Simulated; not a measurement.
Computed with an electronic-structure code, DFT PBE, scalar-relativistic, plane waves, PAW. All cells share a 420 eV cutoff and Γ-centred k meshes spaced at most about 0.3 Å⁻¹ (about 0.25 or finer for metals, 2π included). No spin polarisation.

Temperature and zero-point effects are left out.

Problem. Order these relaxed structures of ScAs₅ by energy, lowest first, with the energy over the lowest of them.
A.

Space group F-43m (No. 216). a = 7.820 Å, b = 7.820 Å, c = 7.820 Å, α = 90.00°, β = 90.00°, γ = 90.00°
| atom | site | symmetry | x | y | z |
| --- | --- | --- | --- | --- | --- |
| Sc | 4b | -43m | 0.5000 | 0.0000 | 0.0000 |
| As | 16e | .3m | 0.3755 | 0.1245 | 0.3755 |
| As | 4d | -43m | 0.2500 | 0.2500 | 0.7500 |

B.

Space group P-6m2 (No. 187). a = 3.743 Å, b = 3.743 Å, c = 10.477 Å, α = 90.00°, β = 90.00°, γ = 120.00°
```tsv
atom	site	symmetry	x	y	z
Sc	1f	-6m2	0.6667	0.3333	0.5000
As	2i	3m.	0.6667	0.3333	0.8296
As	1a	-6m2	0.0000	0.0000	0.0000
As	2g	3m.	0.0000	0.0000	0.3365
```

Solution. B (0 meV/atom), A (182 meV/atom). Counting As atoms around Sc (those within 1.25 times the shortest such distance or 1.15 times the sum of covalent radii, 1.27 where that leaves under three): B has Sc 6; A has Sc 16. Both come from invented guesses.

Cells relaxed within their symmetry can be saddle points. Some candidate types were left out of the draw beforehand, so a known form may be missing.
